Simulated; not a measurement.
Level of theory: DFT PBE, scalar-relativistic, plane waves, PAW. All cells share a 420 eV cutoff and Γ-centred k meshes spaced at most about 0.3 Å⁻¹ (about 0.25 or finer for metals, 2π included). No spin polarisation.

All energies are static (0 K, no zero-point motion).

Two relaxed structures of TePdSe₂O:

A.

```cif
data_structure
_symmetry_space_group_name_H-M 'P4/mmm'
_symmetry_Int_Tables_number 123
_cell_length_a 5.1163
_cell_length_b 5.1163
_cell_length_c 3.8273
_cell_angle_alpha 90.000
_cell_angle_beta 90.000
_cell_angle_gamma 90.000
_cell_volume 100.19
loop_
_atom_site_label
_atom_site_type_symbol
_atom_site_symmetry_multiplicity
_atom_site_Wyckoff_symbol
_atom_site_fract_x
_atom_site_fract_y
_atom_site_fract_z
_atom_site_occupancy
Te1 Te 1 a 0.00000 0.00000 0.00000 1
Pd1 Pd 1 d 0.50000 0.50000 0.50000 1
Se1 Se 2 e 0.00000 0.50000 0.50000 1
O1 O 1 c 0.50000 0.50000 0.00000 1
```

B.

```cif
data_structure
_symmetry_space_group_name_H-M 'P4/mmm'
_symmetry_Int_Tables_number 123
_cell_length_a 5.3691
_cell_length_b 5.3691
_cell_length_c 3.9149
_cell_angle_alpha 90.000
_cell_angle_beta 90.000
_cell_angle_gamma 90.000
_cell_volume 112.86
loop_
_atom_site_label
_atom_site_type_symbol
_atom_site_symmetry_multiplicity
_atom_site_Wyckoff_symbol
_atom_site_fract_x
_atom_site_fract_y
_atom_site_fract_z
_atom_site_occupancy
Te1 Te 1 d 0.50000 0.50000 0.50000 1
Pd1 Pd 1 a 0.00000 0.00000 0.00000 1
Se1 Se 2 e 0.00000 0.50000 0.50000 1
O1 O 1 c 0.50000 0.50000 0.00000 1
```

Question: Which arrangement of the elements on these sites is preferred, and by what margin?

Answer: A is lower, by 191 meV/atom. The two share one framework of sites and differ in which element sits where. A has space group P4/mmm (No. 123), 20.0 Å³/atom and no gap on its mesh; B has space group P4/mmm (No. 123), 22.6 Å³/atom and no gap. Counting O, Se or Te atoms around Pd (for each partner element, those within 1.25 times its shortest distance or 1.15 times the sum of covalent radii, where it is the nearest in units of that sum or under 1.3; the shortest distance is added where it is long for a bond), A has Pd 6 and B has Pd 8 from 3.3 Å. The denser one is the lower, and pressure would at first widen the difference. Even the lower one lies +0.12 eV/atom against the reference forms of the elements (uncorrected), a margin that errors in the energy of the gaseous reference can exceed. In A, around Te lie 8 Se at 3.19 Å and 4 O at 3.62 Å; Pd is surrounded by 2 O at 1.91 Å and 4 Se at 2.56 Å; Se is surrounded by 2 Pd at 2.56 Å, 4 O at 3.19 Å and 4 Te at 3.19 Å; O has 2 Pd at 1.91 Å, 8 Se at 3.19 Å and 4 Te at 3.62 Å. In B, around Te lie 2 O at 1.96 Å and 4 Se at 2.68 Å; Pd has 8 Se at 3.32 Å and 4 O at 3.80 Å; Se is surrounded by 2 Te at 2.68 Å, 4 O at 3.32 Å and 4 Pd at 3.32 Å; O is surrounded by 2 Te at 1.96 Å, 8 Se at 3.32 Å and 4 Pd at 3.80 Å. Both come from invented guesses.

Spin–orbit coupling, which can matter for Te, is left out. Cells relaxed within their symmetry can be saddle points.
